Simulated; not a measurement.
Structure: YScO3 on the sites of A-La2O3 (relaxed group P2/m), at its r2SCAN minimum. Space group P2/m (No. 10), monoclinic; conventional cell a = 5.741 Å, b = 3.553 Å, c = 6.057 Å, β = 91.2°, 12.35 Å³ an atom. Y has 7 O at 2.18–2.48 Å; Sc has 7 O at 2.01–2.57 Å; O has 2 Sc at 2.06 Å and 2 Y at 2.23–2.39 Å; O has 2 Sc at 2.01–2.15 Å and 2 Y at 2.18 Å; O has 2 Y at 2.36 Å and 4 Sc at 2.57 Å; O has 4 Y at 2.48 Å and 2 Sc at 2.51 Å.

```cif
data_structure
_symmetry_space_group_name_H-M 'P2/m'
_symmetry_Int_Tables_number 10
_cell_length_a 5.7409
_cell_length_b 3.5531
_cell_length_c 6.0566
_cell_angle_alpha 90.000
_cell_angle_beta 91.189
_cell_angle_gamma 90.000
_cell_volume 123.52
loop_
_atom_site_label
_atom_site_type_symbol
_atom_site_symmetry_multiplicity
_atom_site_Wyckoff_symbol
_atom_site_fract_x
_atom_site_fract_y
_atom_site_fract_z
_atom_site_occupancy
Y1 Y 2 m 0.76524 0.00000 0.67465 1
Sc1 Sc 2 n 0.26828 0.50000 0.83250 1
O1 O 2 m 0.34828 0.00000 0.67984 1
O2 O 2 n 0.64209 0.50000 0.84448 1
O3 O 1 a 0.00000 0.00000 0.00000 1
O4 O 1 f 0.00000 0.50000 0.50000 1
```

4 runs of a plane-wave code on this cell differ in the functional (and in the settings that go with it). Levels are in eV from each run's valence top; v1 is the last filled band, c1 the first empty one.

Run A, mean stress +2.9 GPa (compression positive):

| point | v5 | v3 | v1 | c1 | c2 | c3 |
| --- | --- | --- | --- | --- | --- | --- |
| Γ | -1.20 | -0.59 | 0.00 | 4.06 | 4.21 | 4.36 |
| Z | -1.16 | -0.98 | -0.52 | 3.61 | 4.37 | 4.78 |
| D | -1.23 | -0.97 | -0.33 | 3.91 | 4.45 | 4.62 |
| B | -1.19 | -0.80 | -0.38 | 4.13 | 4.20 | 4.56 |

Run B, mean stress 0.0 GPa (compression positive):

| point | v5 | v3 | v1 | c1 | c2 | c3 |
| --- | --- | --- | --- | --- | --- | --- |
| Γ | -1.22 | -0.61 | 0.00 | 4.59 | 4.73 | 4.87 |
| Z | -1.17 | -1.00 | -0.52 | 4.07 | 4.87 | 5.32 |
| D | -1.26 | -0.99 | -0.34 | 4.41 | 4.97 | 5.12 |
| B | -1.20 | -0.82 | -0.38 | 4.65 | 4.71 | 5.08 |

Run C, mean stress -1.1 GPa (compression positive):

| point | v5 | v3 | v1 | c1 | c2 | c3 |
| --- | --- | --- | --- | --- | --- | --- |
| Γ | -1.29 | -0.62 | 0.00 | 5.58 | 6.01 | 6.01 |
| Z | -1.23 | -1.05 | -0.54 | 5.23 | 6.07 | 6.58 |
| D | -1.34 | -1.05 | -0.39 | 5.50 | 6.16 | 6.51 |
| B | -1.28 | -0.88 | -0.43 | 5.78 | 5.84 | 6.43 |

Run D, mean stress -1.0 GPa (compression positive):

| point | v5 | v3 | v1 | c1 | c2 | c3 |
| --- | --- | --- | --- | --- | --- | --- |
| Γ | -1.30 | -0.63 | 0.00 | 6.32 | 6.76 | 6.77 |
| Z | -1.24 | -1.06 | -0.55 | 5.98 | 6.83 | 7.34 |
| D | -1.35 | -1.06 | -0.39 | 6.25 | 6.92 | 7.28 |
| B | -1.29 | -0.89 | -0.44 | 6.53 | 6.60 | 7.20 |

Task: Match the runs to PBE, r2SCAN, HSE06, PBE0.

Result: A is PBE, B is r2SCAN, C is HSE06, D is PBE0. In order of the gap: PBE 3.58, r2SCAN 4.04, HSE06 5.19, PBE0 5.94 eV. The stress vanishes for r2SCAN, which relaxed the cell.

The calculation is spin-unpolarised, and the structure need not be a phase that has been made.

The program warns that its thresholds are loose for a hybrid's stress.

The meshes of the hybrids are coarse, so their gaps aren't converged to the digits shown.

Wall-clock times with 10 atoms in the input: PBE band structure, 8.8 s; r2SCAN single point, 15 s; PBE relaxation, 61 s; r2SCAN relaxation, 71 s; HSE06 single point, 3 min; PBE0 single point, 3.1 min. They ran on 4 threads of Arm Neoverse V2. Launch command: `dft run input.yaml --threads 4 --pin off --max-ram 6451MiB --backend cpu --events-out ev --progress --plain --runs-dir out`. This isn't a like-for-like benchmark. The hosts were shared, and the program was a development build.
